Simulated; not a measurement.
Rb2O in the antifluorite structure, relaxed with r2SCAN: it is cubic, Fm-3m (No. 225); a = 6.749 Å in the conventional setting, 25.62 Å³ an atom. O is surrounded by 8 Rb at 2.92 Å; Rb is surrounded by 4 O at 2.92 Å. One-shot G0W0@PBE on a 4×4×4 mesh (contour deformation, no spin-orbit coupling), from a PBE gap of 1.487 eV over the mesh points (the G0W0 gap is indirect on the mesh); the number N of bands summed and the screening cutoff rise together. Calculated for a static, non-magnetic cell.

| N | cutoff (eV) | 1000/N | G0W0 gap (eV) |
| --- | --- | --- | --- |
| 136 | 80 | 7.353 | 2.296 |
| 301 | 140 | 3.322 | 2.461 |

Task: Lay a straight line in 1000/N through these rows.

Result: The slope is -0.0409 eV per unit of 1000/N and the intercept 2.597 eV.

Task: Predict the gap at N = 543 (210 eV).

Result: 2.597 + (-0.0409) × 1.842 = 2.522 eV; the run gives 2.557 eV, +0.035 eV from the line.

Task: With that run's result added, what limit do the last two rows suggest?

Result: Their slope is (2.557 − 2.461)/(1.842 − 3.322) = -0.0649, which meets 1/N = 0 at 2.68 eV, against 2.597 eV from the first line. The slope steepens, so 1/N isn't yet asymptotic and the true limit probably lies higher still; the k mesh isn't extrapolated.

Run times: 3 timed runs behind this (inputs of 3 atoms) took 4.5 to 78 s of wall time each, on 2 threads of AMD EPYC 9R45 (Zen 5). Launch command: `dft run input.yaml --threads 2 --pin off --max-ram 3686MiB --backend cpu --events-out ev --progress --plain --runs-dir out`. The hosts were shared with other jobs. The program was a development build.
